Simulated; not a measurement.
A single-point run of the program (plane waves, PAW) on AlB3As4, ordered on the zincblende lattice (Amm2) with 8 atoms a cell, with the lines that name the functional removed. The cell was relaxed beforehand with r2SCAN.

```
B Al As
1.0
     3.53097    0.00000    0.00000
     0.00000    3.57356    5.08333
     0.00000   -3.57356    5.08333
B Al As
3 1 4
Direct
  0.00000 0.99708 0.99708
  0.50000 0.99621 0.50531
  0.50000 0.50531 0.99621
  0.00000 0.49908 0.49908
  0.50000 0.12366 0.12366
  0.00000 0.10004 0.63399
  0.00000 0.63399 0.10004
  0.50000 0.64463 0.64463
```

```
Pseudopotential: B, paw, valence charge 3, recommended cutoff 500 eV
Pseudopotential: Al, paw, valence charge 3, recommended cutoff 500 eV
Pseudopotential: As, paw, valence charge 15, recommended cutoff 500 eV
Crystal: 8 atoms, lattice volume = 128.284 Å³
Basis set: ecut = 500 eV, 3283 PW (Γ)
Bands: 42, of which v1, the nominal top of the filled ones, is band 36 counted from 1 (35 counted from 0)
Symmetry: 4 space group operations
Space group: Amm2 (ITA 38)
k-points: 35 of 128 (time reversal used)
preconditioner: auto → Resta (q_TF=auto, 2.478 Å⁻¹)  ε∞=4.6  [insulator: Δε(μ)=0.750 eV  ℏωp=18.5 eV]
SCF 1 converged in 8 iterations: F = -20468.468444 eV  dr2 = 6.48e-9
SCF converged after 8 iterations
Free energy (F): -20468.468444 eV
Fermi energy:    9.761480 eV
--- Forces (eV/Å), atoms counted from 1 ---
  atom   1  B       0.00000      0.00000    -0.00391
  atom   2  B       0.00000    -0.00040    -0.00294
  atom   3  B       0.00000      0.00040    -0.00294
  atom   4  Al      0.00000      0.00000    -0.00557
  atom   5  As      0.00000      0.00000      0.00128
  atom   6  As      0.00000      0.00156      0.00490
  atom   7  As      0.00000    -0.00156      0.00490
  atom   8  As      0.00000      0.00000      0.00430
--- Stress (GPa, compression-positive) ---
       -0.088640       0.000000       0.000000
        0.000000       0.019978       0.000000
        0.000000       0.000000       0.056343
  P = ⅓ Tr σ = -0.0041 GPa (-0.041 kbar)
--- Band table (eV; the first three rows and the last of 35) ---
  k-point 0: bands = […, 7.4378, 7.6191, 8.0262, 9.3564, 9.3564, 9.7615, 10.6977, 10.9191, 11.2040, 11.4641, …]
  k-point 1: bands = […, 6.9797, 7.5573, 7.6640, 7.9286, 9.0292, 9.5053, 11.0293, 11.3928, 12.0882, 12.1410, …]
  k-point 2: bands = […, 6.0785, 6.5673, 7.8274, 7.9218, 8.6823, 9.2629, 11.4573, 11.5565, 11.7526, 13.1918, …]
  k-point 34: bands = […, 5.5394, 5.5980, 7.1559, 7.6527, 7.8543, 8.1343, 10.5131, 10.7871, 10.9757, 11.0109, …]
```

The file bands.tsv (bands near the Fermi energy, numbered from 0, rounded):
```tsv
# k_distance	band_31	band_32	band_33	band_34	band_35	band_36	band_37	band_38	band_39
# fermi_ev = 9.761480
# [0, 0, 0] at k_distance = 0.000000
# [0, 0.5, 0.5] at k_distance = 0.618019
# [0, 0.6264493645, 0.3735506355] at k_distance = 0.840348
# [0, 0.3735506355, -0.3735506355] at k_distance = 1.595799
# [0.5, 0, 0] at k_distance = 2.701687
# [0.5, 0.3735506355, -0.3735506355] at k_distance = 3.358480
# [0.5, 0.6264493645, 0.3735506355] at k_distance = 4.113932
# [0.5, 0.5, 0.5] at k_distance = 4.336261
# [0, 0.5, 0] at k_distance = 5.375640
# levels_relative_to = fermi_ev
0.000	-2.142	-1.735	-0.405	-0.405	0.000	0.936	1.158	1.443	1.703
0.618	-3.454	-2.694	-2.677	-2.218	-0.953	1.291	1.481	2.690	3.156
0.840	-3.090	-3.084	-2.492	-2.355	-0.725	1.862	2.155	2.312	3.342
1.596	-3.090	-3.084	-2.492	-2.355	-0.725	1.862	2.155	2.312	3.342
2.702	-5.130	-5.028	-4.642	-2.696	-1.755	2.517	3.372	4.662	4.760
3.358	-4.168	-3.567	-2.595	-2.387	-2.162	1.017	1.422	1.835	1.911
4.114	-4.168	-3.567	-2.595	-2.387	-2.162	1.017	1.422	1.835	1.911
4.336	-4.164	-2.606	-2.109	-1.907	-1.627	0.752	1.026	1.214	1.249
5.376	-3.194	-1.934	-1.840	-1.079	-0.499	1.696	1.795	1.991	3.430
```
In order the rows are Γ, Y, C₀, Σ₀, Z, A₀, E₀, T, S.

Problem. Which functional gave these numbers?
A. PBE
B. LDA
C. HSE06
D. r2SCAN

Solution. D. r2SCAN. The cutoff of 500 eV is the one that these potentials recommend for a meta-GGA. There is no exchange loop, so no exact exchange. The stress vanishes on a cell relaxed with r2SCAN. r2SCAN gives an indirect gap of 0.75 eV, from Γ to T; the least direct gap is 0.94 eV at Γ. The log narrows the family; the member has to be judged from the numbers.

Run as `dft run input.yaml --threads 4 --pin off --max-ram 6451MiB --backend cpu --events-out ev --progress --plain --runs-dir out`. Wall time 8.9 s on 4 threads of Intel(R) Xeon(R) Platinum 8375C CPU @ 2.90GHz (Ice Lake) (shared host), load about 0.1 per core; peak host memory 0.78 GiB.

No spin polarisation. The prototype was imposed, so other structures may be more stable.

The runs are scalar-relativistic, without spin-orbit coupling.
